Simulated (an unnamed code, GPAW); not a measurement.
## A script for SnI$_{2}$ (GLLB-SC)

These are simulated results from GPAW 26.7.0, not measurements. The cell was built from a prototype and was relaxed with r2SCAN in plane waves (unnamed code). It may be hypothetical. It is a single sheet, repeated along a and b, with vacuum along c. All runs are without spin polarisation.

In-plane lattice: a = 4.375 Å, b = 4.375 Å, γ = 120.0°; thickness between the outer nuclei 4.03 Å. Sn is surrounded by 6 I at 3.23 Å; I is surrounded by 3 Sn at 3.23 Å.

GLLB-SC is a model potential. Its fundamental gap is the Kohn-Sham gap plus a derivative discontinuity, which the script evaluates at the band edges among the listed k points. Its total energy isn't variational and serves nothing here.

The script, run.py:

```python
import json
from ase import Atoms
from gpaw import GPAW, PW, FermiDirac

atoms = Atoms(['Sn', 'I', 'I'],
              cell=[[4.37501789, 0.0, 0.0], [-2.18750894, 3.78887663, 0.0], [0.0, 0.0, 31.0098312]],
              scaled_positions=[[0.333333333, 0.666666667, 0.290230538], [0.666666667, 0.333333333, 0.355236037], [0.666666667, 0.333333333, 0.22522504]],
              pbc=True)
calc = GPAW(mode=PW(400), xc='GLLBSC', kpts={'size': (6, 6, 1), 'gamma': True},
            occupations=FermiDirac(0.02), maxiter=100, legacy_gpaw=True, txt='gpaw.txt')
atoms.calc = calc
res = {'energy': atoms.get_potential_energy(force_consistent=True)}
res['electrons'] = calc.get_number_of_electrons()
res['k'] = calc.get_ibz_k_points().tolist()
res['levels'] = [calc.get_eigenvalues(kpt=i).tolist() for i in range(len(res['k']))]
points = [[0.0, 0.0, 0.0], [0.5, 0.0, 0.0], [0.333333, 0.333333, 0.0], [-0.114583, 0.229167, 0.0]]
bands = calc.fixed_density(kpts=points, symmetry='off', nbands=round(res['electrons']) // 2 + 6, convergence={'bands': -2}, txt='bands.txt')
res['points'] = [bands.get_eigenvalues(kpt=i).tolist() for i in range(len(points))]
homo, lumo = bands.get_homo_lumo()
potential = calc.hamiltonian.xc.response.calculate_discontinuity_potential(homo, lumo)
res['discontinuity'] = bands.hamiltonian.xc.response.calculate_discontinuity(potential)
json.dump(res, open('results.json', 'w'))
print('free energy (eV):', round(res['energy'], 5))
```

Command: `python run.py`.

The log gpaw.txt, trimmed of paths, versions and times, then the last line on the terminal. An iter line gives the energy in eV and the logarithms of the changes of orbitals (plane waves alone) and density (c: converged):

```
___ ___ ___ _ _ _
 |   |   |_  | | | |

 | | | | | . | | | |

 |__ |  _|___|_____|  26.7.0
 |___|_|

Input parameters:
  kpts: {gamma: True,
         size: (6, 6, 1)}
  maxiter: 100
  mode: {ecut: 400.0,
         name: pw}
  occupations: {fixmagmom: False,
                name: fermi-dirac,
                width: 0.02}
  xc: GLLBSC

System changes: positions, numbers, cell, pbc, initial_charges, initial_magmoms

Initialize ...

species:
  Sn:
    name:    Tin
    Z:       50.0
    valence: 14
    core:    36
    charge:  0.0  # [|e|]
    compensation charges:
      type: gauss
      rc: 0.38  # [Å]
      lmax: 2
    cutoffs:
      filter: 2.23  # [Å]
      core: 2.35  # [Å]
    projectors
    | kind |    occ | energy [eV] | rcut [Å] |

    |------|--------|-------------|----------|

    |   5s |  2.000 |     -11.581 |    1.201 |

    |   5p |  2.000 |      -5.035 |    1.270 |

    |   4d | 10.000 |     -27.256 |    1.185 |

    |    s |        |      15.630 |    1.201 |

    |    p |        |      22.176 |    1.270 |

    |    d |        |      -0.045 |    1.185 |

    Using partial waves for Sn as LCAO basis

  I:
    name:    Iodine
    Z:       53.0
    valence: 7
    core:    46
    charge:  0.0  # [|e|]
    compensation charges:
      type: gauss
      rc: 0.37  # [Å]
      lmax: 2
    cutoffs:
      filter: 2.06  # [Å]
      core: 2.96  # [Å]
    projectors
    | kind |    occ | energy [eV] | rcut [Å] |

    |------|--------|-------------|----------|

    |   5s |  2.000 |     -20.049 |    1.164 |

    |   5p |  5.000 |     -10.166 |    1.164 |

    |    s |        |       7.162 |    1.164 |

    |    p |        |      17.045 |    1.164 |

    |    d |        |       0.000 |    1.164 |

    Using partial waves for I as LCAO basis

Reference energy: -554855.344102  # eV

Spin-paired calculation

Convergence criteria:
 Maximum [total energy] change in last 3 cyles: 0.0005 eV / valence electron
 Maximum integral of absolute [dens]ity change: 0.0001 electrons / valence electron
 Maximum integral of absolute [eigenst]ate change: 4e-08 eV^2 / valence electron
 Maximum number of scf [iter]ations: 100
 (Square brackets indicate name in SCF output, whereas a 'c' in
 the SCF output indicates the quantity has converged.)

Symmetries present (total): 1

  ( 1  0  0)
  ( 0  1  0)
  ( 0  0  1)

36 k-points: 6 x 6 x 1 Monkhorst-Pack grid + [1/12,1/12,0.000000]
20 k-points in the irreducible part of the Brillouin zone
       k-points in crystal coordinates                weights
   0:     0.00000000    0.00000000    0.00000000          1/36
   1:     0.00000000    0.16666667    0.00000000          2/36
   2:     0.00000000    0.33333333    0.00000000          2/36
   3:     0.00000000    0.50000000    0.00000000          1/36
   4:     0.16666667   -0.33333333    0.00000000          2/36
   5:     0.16666667   -0.16666667    0.00000000          2/36
   6:     0.16666667    0.00000000    0.00000000          2/36
   7:     0.16666667    0.16666667    0.00000000          2/36
   8:     0.16666667    0.33333333    0.00000000          2/36
   9:     0.16666667    0.50000000    0.00000000          2/36
          ...
  19:     0.50000000    0.50000000    0.00000000          1/36

Wave functions: Plane wave expansion
  Cutoff energy: 400.000 eV
  Number of coefficients (min, max): 9275, 9393
  Pulay-stress correction: 0.000000 eV/Ang^3 (de/decut=0.000000)
  Using FFTW library
  ScaLapack parameters: grid=1x1, blocksize=None
  Wavefunction extrapolation:
    Improved wavefunction reuse through dual PAW basis

Occupation numbers: Fermi-Dirac:
  width: 0.0200  # eV

Eigensolver
   Davidson(niter=2)

Densities:
  Coarse grid: 21*21*144 grid
  Fine grid: 42*42*288 grid
  Total Charge: 0.000000

Density mixing:
  Method: separate
  Backend: msr1
  Linear mixing parameter: 0.05
  old densities: 10
  Width of damping distribution: 1.1
  Damping of long wavelength oscillations: 20

Hamiltonian:
  XC and Coulomb potentials evaluated on a 42*42*288 grid
  Using the GLLBSC Exchange-Correlation functional
  External potential:
    NoExternalPotential

XC parameters: GLLBSC functional being used consists of
  -----------------------------------------------------------------------
  | Weight | Module     | Description                                   |

  -----------------------------------------------------------------------
  |  1.000 | SCREENING  | GGA_X_PBE_SOL with 2 nearest neighbor stencil |

  |  1.000 | RESPONSE   | eps=0.0500 eV                                 |

  |  1.000 | XC         | GGA_C_PBE_SOL with 2 nearest neighbor stencil |

  -----------------------------------------------------------------------

Total number of cores used: 1

Number of atoms: 3
Number of atomic orbitals: 17
Number of bands in calculation: 17
Number of valence electrons: 28
Bands to converge: occupied

... initialized

Initializing position-dependent things.

Density initialized from atomic densities
Creating initial wave functions:
  17 bands from LCAO basis set
Positions:
   0 Sn     0.000000    2.525918    9.000000    ( 0.0000,  0.0000,  0.0000)
   1 I      2.187509    1.262959   11.015810    ( 0.0000,  0.0000,  0.0000)
   2 I      2.187509    1.262959    6.984190    ( 0.0000,  0.0000,  0.0000)

Unit cell:
           periodic     x           y           z      points  spacing
  1. axis:    yes    4.375018    0.000000    0.000000    21     0.1804
  2. axis:    yes   -2.187509    3.788877    0.000000    21     0.1804
  3. axis:    yes    0.000000    0.000000   31.009831   144     0.2153

  Lengths:   4.375018   4.375018  31.009831
  Angles:   90.000000  90.000000 120.000000

Effective grid spacing dv^(1/3) = 0.2008

iter:   1   -10.102924
iter:   2    -9.849965   -0.96  -1.21
iter:   3   -11.704991   -1.06  -1.21
iter:   4    -9.575871   -1.33  -1.13
iter:   5    -9.686388   -2.24  -1.46
iter:   6    -9.572171   -2.63  -1.34
iter:   7    -9.404352   -2.37  -1.37
iter:   8    -9.376223   -3.15  -1.75
iter:   9    -9.280141   -3.09  -1.67
iter:  10    -9.254071   -3.56  -2.06
iter:  11    -9.223709   -3.68  -2.29
iter:  12    -9.226359   -4.24  -3.03
iter:  13    -9.215468c  -4.40  -2.95
iter:  14    -9.216850c  -4.89  -3.40
iter:  15    -9.216170c  -5.26  -3.71
iter:  16    -9.214974c  -5.61  -3.72
iter:  17    -9.215728c  -5.97  -3.81
iter:  18    -9.215562c  -6.31  -4.05c
iter:  19    -9.215261c  -6.63  -4.21c
iter:  20    -9.215059c  -6.92  -4.38c
iter:  21    -9.215109c  -7.35  -5.20c
iter:  22    -9.215008c  -7.64c -5.12c

Converged after 22 iterations.

Energy contributions relative to reference atoms: (reference = -554855.344102)

Kinetic:        +88.497260
Potential:      -86.005467
External:        +0.000000
XC:             -12.984759
Entropy (-ST):   -0.000000
Local:           +1.277957
SIC:             +0.000000
--------------------------
Free energy:     -9.215008
Extrapolated:    -9.215008

GLLBSC response reference energy: -5.25428 eV (from HOMO)

Showing only first 2 kpts
 Kpt  Band  Eigenvalues  Occupancy
  0    12     -5.86044    2.00000
  0    13     -5.64584    2.00000
  0    14     -2.21642    0.00000
  0    15     -1.96202    0.00000

  1    12     -5.97911    2.00000
  1    13     -5.25425    2.00000
  1    14     -2.30239    0.00000
  1    15     -1.78877    0.00000

Fermi level: -3.36641

Gap: 2.294 eV
Transition (v -> c):
  (s=0, k=1, n=13, [0.00, 0.17, 0.00]) -> (s=0, k=14, n=14, [0.33, 0.33, 0.00])
Direct/indirect transitions are different
Direct gap: 2.614 eV
Transition at: (s=0, k=14, n=13, [0.33, 0.33, 0.00])

free energy (eV): -9.21501
```

The gap in the log is over the mesh alone; results.json adds the listed points. GLLB-SC gives a gap of 3.29 eV (2.249 eV Kohn-Sham over the listed points plus 1.041 eV discontinuity). On the same cell, plane-wave PBE (unnamed code, 6×6×1 k points and the special points) gives a gap of 2.07 eV and r2SCAN a gap of 2.23 eV; on shared hosts these took about 15 and 41 core-seconds on the 3-atom cell. Spin-orbit coupling, left out in all these runs, can cut or reorder the gap by tenths of an eV, up to about 1 eV with Pb or Bi.

No spin-orbit coupling is included; it can move band edges with weight on the heavy atoms by tenths of an eV.
